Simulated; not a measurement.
The calculation used DFT PBE, scalar-relativistic, plane waves, PAW. Several structures of YSF were relaxed, and the powder pattern of one of them was computed from 10° to 70° in 2θ (λ = 1.5406 Å; lines under 1 % are left out).

Cu Kα1 powder pattern (kinematic, no thermal factors).
2θ (°) (relative intensity): 20.35 (87), 22.84 (69), 30.78 (15), 32.53 (100), 38.67 (64), 41.38 (25), 46.67 (34), 47.78 (19), 51.40 (28), 52.57 (14), 53.60 (44), 56.95 (7), 64.00 (4), 64.11 (25), 68.13 (10), 68.91 (2), 69.01 (12)

Problem. Which structure gives it?
1.

```
Y S F
1.0
     3.88962    0.00000    0.00000
     0.00000    3.88962    0.00000
     0.00000    0.00000    4.36055
Y S F
1 1 1
Direct
  0.50000 0.50000 0.00000
  0.00000 0.00000 0.00000
  0.50000 0.50000 0.50000
```

2.

```
Y S F
1.0
     3.98228    0.00000    0.00000
    -1.99114    3.44876    0.00000
     0.00000    0.00000    8.54208
Y S F
2 2 2
Direct
  0.33333 0.66667 0.87133
  0.66667 0.33333 0.37133
  0.33333 0.66667 0.19562
  0.66667 0.33333 0.69561
  0.00000 0.00000 0.43305
  0.00000 0.00000 0.93305
```

3.

```
Y S F
1.0
    -1.86506    1.86506    7.12361
     1.86506   -1.86506    7.12361
     1.86506    1.86506   -7.12361
Y S F
2 2 2
Direct
  0.61859 0.61859 0.00000
  0.38141 0.38141 0.00000
  0.18088 0.18088 0.00000
  0.81912 0.81912 0.00000
  0.50000 0.00000 0.50000
  0.00000 0.50000 0.50000
```

Solution. 1. Its strongest line, at 2θ = 32.53°, has d = λ/(2 sin θ) = 2.750 Å and is the (1 1 0) reflection of the conventional P4/mmm cell with a = 3.890 Å, c = 4.361 Å. The others have their strongest lines at 27.9° (2); 42.6° (3).

The cells needn't be stable.
